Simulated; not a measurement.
## Polymorphs of Sr₃CuH₂

Level of theory: DFT PBE, scalar-relativistic, plane waves, PAW. All cells share a 420 eV cutoff and Γ-centred k meshes spaced at most about 0.3 Å⁻¹ (about 0.25 or finer for metals, 2π included). No spin polarisation.

The zero of energy is the elements' standard structures at the same level (H₂ as a molecule); no fitted shifts are applied.

Temperature and zero-point effects are left out. Only the structures computed here compete, so a lower one can exist. With hydrogen, zero-point motion can shift formation energies by some tens of meV/atom.

Invented guesses were relaxed alike, and ends that match in structure were merged. ΔE counts from the first row. Coordination counts H atoms around Cu and Sr (those within 1.25 times the shortest such distance or 1.15 times the sum of covalent radii; a plus sign parts nearer from farther groups; the shortest distance is added where it is long for a bond; a slash parts the counts of unlike sites). The ends were matched against large subsets of the Crystallography Open Database and the Materials Project, so a missing match doesn't prove that a structure is unreported.

| # | reached from | type and space group | atoms | Å³/atom | coordination | ΔE (meV/atom) | gap on mesh (eV) | in databases |
| --- | --- | --- | --- | --- | --- | --- | --- | --- |
| 1 | random cell | P-62m (No. 189) | 6 | 35.1 | Sr 2, Cu 2 | 0 | 0.00 | no match |
| 2 | HoB2Rh3 type (P6/mmm) | P6/mmm (No. 191) | 6 | 23.9 | Sr 4, Cu 6 from 4.0 Å | 104 | 0.00 | no match |
| 3 | random cell | P6/mmm (No. 191) | 6 | 25.6 | Sr 4, Cu 12 from 4.4 Å | 127 | 0.00 | no match |
| 4 | Eu2Ge3Au type (P-6m2) | P-6m2 (No. 187) | 6 | 30.6 | Sr 6 from 3.3 Å/6 from 4.0 Å, Cu 6 from 4.0 Å | 754 | 0.00 | no match |
| 5 | random cell | P4/mmm (No. 123) | 6 | 41.8 | Sr 2 from 3.4 Å/4+8 from 4.9 Å, Cu 4+8 from 4.9 Å | 1107 | 0.00 | no match |

The lowest: Space group P-62m (No. 189), hexagonal, a = 7.289 Å, c = 4.582 Å. Sr is surrounded by 2 H at 2.47 Å, 2 Cu at 3.28 Å and 6 Sr at 4.06–4.29 Å; Cu is surrounded by 2 H at 1.51 Å, 2 H at 3.07 Å and 6 Sr at 3.28 Å; around H lie 1 Cu at 1.51 Å, 1 H at 1.57 Å and 3 Sr at 2.47 Å. Its energy over the elements is +0.03 eV/atom. The formation energy is too near zero to say whether this cell lies below the elements. An observed structure of this formula, if there is one, may be missing.

```cif
data_structure
_symmetry_space_group_name_H-M 'P-62m'
_symmetry_Int_Tables_number 189
_cell_length_a 7.2891
_cell_length_b 7.2891
_cell_length_c 4.5824
_cell_angle_alpha 90.000
_cell_angle_beta 90.000
_cell_angle_gamma 120.000
_cell_volume 210.85
loop_
_atom_site_label
_atom_site_type_symbol
_atom_site_symmetry_multiplicity
_atom_site_Wyckoff_symbol
_atom_site_fract_x
_atom_site_fract_y
_atom_site_fract_z
_atom_site_occupancy
Sr1 Sr 3 f 0.32124 0.00000 0.00000 1
Cu1 Cu 1 b 0.00000 0.00000 0.50000 1
H1 H 2 e 0.00000 0.00000 0.82916 1
```

The second: Space group P6/mmm (No. 191), hexagonal, a = 6.971 Å, c = 3.413 Å. Sr has 4 H at 2.64 Å, 6 Sr at 3.41–3.49 Å and 4 Cu at 3.88 Å; Cu is surrounded by 2 Cu at 3.41 Å and 12 Sr at 3.88 Å; around H lie 6 Sr at 2.64 Å. Counting H atoms around Cu and Sr, the first has Sr 2, Cu 2 and the second has Sr 4, Cu 6 from 4.0 Å. Cells relaxed within their symmetry can be saddle points. Some candidate types were left out of the draw beforehand, so a known form may be missing.
